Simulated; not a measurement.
# AgNbO3 (cubic perovskite) under strain

AgNbO3 (cubic perovskite), relaxed with r2SCAN in a plane-wave code. The symmetry is Pm-3m (No. 221, cubic); a = 3.961 Å in the conventional setting, 12.43 Å³ an atom. Ag has 12 O at 2.80 Å; Nb has 6 O at 1.98 Å; O has 2 Nb at 1.98 Å and 4 Ag at 2.80 Å.

The axes x, y and z are those of this cell:
```
CELL_PARAMETERS angstrom
3.96146 0.00000 0.00000
0.00000 3.96146 0.00000
0.00000 0.00000 3.96146
ATOMIC_POSITIONS crystal
Ag 0.00000 0.00000 0.00000
Nb 0.50000 0.50000 0.50000
O 0.50000 0.50000 0.00000
O 0.50000 0.00000 0.50000
O 0.00000 0.50000 0.50000
```

Unstrained: The PBE gap is indirect, 1.453 eV (M to X), below the direct gap of 1.640 eV at X. With r2SCAN the valence top lies at M and the conduction bottom at X, 1.805 eV higher; the smallest vertical gap, at X, is 1.990 eV. With HSE06 the valence top lies at M and the conduction bottom at X, 2.700 eV higher; the smallest vertical gap, at X, is 3.006 eV. Meshes: PBE 6×6×6, r2SCAN 6×6×6, HSE06 4×4×4. Strains are changes of length per length, and xy shears are angles. After each strain the atoms were relaxed again with r2SCAN within the symmetry that the strain leaves, so tilts or polar shifts that break it weren't tested; points keep the names that they have in the unstrained zone. Note: simulated data, non-magnetic, for a generated structure that need not be the stable one.

Changes of the least gap in eV (an overlap counts as a negative gap):
```tsv
strain	volume change (%)	space group	PBE	r2SCAN	HSE06	energy rise, r2SCAN (meV/atom)
isotropic -1.5 % on every length	-4.4	Pm-3m	+0.059	+0.073	+0.089	17.4
xy shear, engineering strain (angle) +0.5 %	0.0	Cmmm	-0.001	-0.001	-0.001	0.1
isotropic -2.0 % on every length	-5.9	Pm-3m	+0.078	+0.096	+0.118	31.6
epitaxial -3.0 % in the xy plane, free normal strain +1.69 %	-4.3	P4/mmm	-0.046	-0.052	+0.039	36.6
```

Isotropic -1.5 % on every length. HSE06: the gap goes from 2.700 to 2.789 eV (+0.089 eV). Stress change with r2SCAN, compression positive: xx +10.65, yy +10.65, zz +10.65 GPa. For HSE06, dE_g/d ln V = -2.0 eV over this step.

Xy shear, engineering strain (angle) +0.5 %. HSE06: the gap goes from 2.700 to 2.699 eV (-0.001 eV). Stress change with r2SCAN, compression positive: xx 0.00, yy 0.00, zz 0.00, xy -0.32 GPa.

Isotropic -2.0 % on every length. HSE06: the gap goes from 2.700 to 2.818 eV (+0.118 eV). Stress change with r2SCAN, compression positive: xx +14.73, yy +14.73, zz +14.73 GPa. For HSE06, dE_g/d ln V = -1.9 eV over this step.

Epitaxial -3.0 % in the xy plane, free normal strain +1.69 %. HSE06: the gap goes from 2.700 to 2.739 eV (+0.039 eV). Stress change with r2SCAN, compression positive: xx +16.79, yy +16.79, zz +0.03 GPa.

The runs are scalar-relativistic, without spin-orbit coupling.

The meshes of the hybrids are coarse, so their gaps aren't converged to the digits shown.

Wall-clock times with 5 atoms in the input: PBE single point (5 runs), 0.57 to 1.2 s each; r2SCAN single point (5 runs), 1.2 to 2.4 s each; HSE06 single point (5 runs), 13 to 17 s each. They ran on 2 threads (processor not recorded). Launch command: `dft run input.yaml --threads 2 --pin off --max-ram 2211MiB --backend cpu --events-out ev --progress --plain --runs-dir out`. This isn't a like-for-like benchmark. The program was a development build.
